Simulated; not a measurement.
Method: DFT PBE, scalar-relativistic, plane waves, PAW. All cells share a 420 eV cutoff and Γ-centred k meshes spaced at most about 0.3 Å⁻¹ (about 0.25 or finer for metals, 2π included). No spin polarisation.

Temperature and zero-point effects are left out.

Question: Which of these relaxed structures of Li3ZrN is the lowest in energy?
A.

```
Li Zr N
1.0
     4.43874    0.00000    0.00000
    -2.21937    3.84406    0.00000
     0.00000    0.00000    4.24528
Li Zr N
3 1 1
Direct
  0.50000 0.00000 0.50000
  0.00000 0.50000 0.50000
  0.50000 0.50000 0.50000
  0.00000 0.00000 0.00000
  0.00000 0.00000 0.50000
```

B.

```
Li Zr N
1.0
     4.34415    0.00000    0.00000
     0.00000    1.78272    9.45726
     0.00000   -1.78272    9.45726
Li Zr N
6 2 2
Direct
  0.00000 0.59475 0.59475
  0.00000 0.80560 0.80560
  0.00000 0.92289 0.92289
  0.00000 0.17795 0.17795
  0.00000 0.48453 0.48453
  0.50000 0.70656 0.70656
  0.50000 0.03231 0.03231
  0.50000 0.37944 0.37944
  0.00000 0.37343 0.37343
  0.00000 0.04160 0.04160
```

C.

```
Li Zr N
1.0
     4.03271    0.00000    0.00000
     0.00000    4.03271    0.00000
     0.00000    0.00000    4.03271
Li Zr N
3 1 1
Direct
  0.00000 0.50000 0.00000
  0.50000 0.00000 0.00000
  0.00000 0.00000 0.50000
  0.50000 0.50000 0.50000
  0.00000 0.00000 0.00000
```

Answer: B. The next of these, A, lies 263 meV/atom higher. Forms: B Amm2; A P6/mmm; C antiperovskite type, Pm-3m. Counting Li or Zr atoms around N (for each partner element, those within 1.25 times its shortest distance or 1.15 times the sum of covalent radii, where it is the nearest in units of that sum or under 1.3; a plus sign parts groups by distance over the sum of covalent radii): B has N 2+5; A has N 2+6; C has N 6. Origin: A and C, invented; B, invented, then shaken at random and relaxed again. Shaken at random and relaxed again, A falls into B, 263 meV/atom lower, so it is a saddle point or a shallow minimum. Shaken at random and relaxed again, C falls into a cell with space group Cm (No. 8), 0.74 eV/atom lower, so it is a saddle point or a shallow minimum.

Cells without such a test can be saddle points. Some types were kept out of the candidates beforehand, so the set may lack a known form.
